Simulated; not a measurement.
Crystal: BaCu.

```
Ba Cu
1.0
     0.00000    2.98757    2.98757
     2.98757    0.00000    2.98757
     2.98757    2.98757    0.00000
Ba Cu
1 1
Direct
  0.00000 0.00000 0.00000
  0.50000 0.50000 0.50000
```

The cell was built by a generator and needn't be a form met in nature.

Base run:

- Program: an electronic-structure code
- Functional: PBEsol
- Potentials or basis: built-in PAW
- Cutoff: 420 eV
- Density cutoff: 1680 eV
- k mesh: 8 × 8 × 8
- Occupations: fermi-dirac, width 0.05 eV
- Spin: no spin polarisation

Its results: band gap on the k mesh none (metal or under the smearing width); pressure 7.8 GPa.

Q: The run is repeated on the same cell with these changes: hubbard terms from none to Cu d U = 6 eV; hubbard projectors from none to ortho-atomic (the default). What comes out?

A: Band gap on the k mesh none (metal or under the smearing width); pressure 8.6 GPa.

Caveats: the PAW data sets come from PBE, with cores solved anew for the run's functional, which leaves a small shift of forces and pressure; U without spin polarisation on a metal has little footing (some runs); the U is typed as a test and isn't derived for this compound (some runs); the density of states is complete only up to the lowest level of the last band computed (some runs).

Not every run made on this cell is shown here.

Of two timed runs behind this (inputs of 2 atoms), the shorter took 2.8 s of wall time and the longer 3.4 s, on 2 threads of Arm Neoverse V1. For example: PBEsol band structure, 2.8 s. Launch command: `dft run input.yaml --threads 2 --pin off --max-ram 5632MiB --backend cpu --events-out ev --progress --plain --runs-dir out`. The hosts were shared, and the program was a development build.
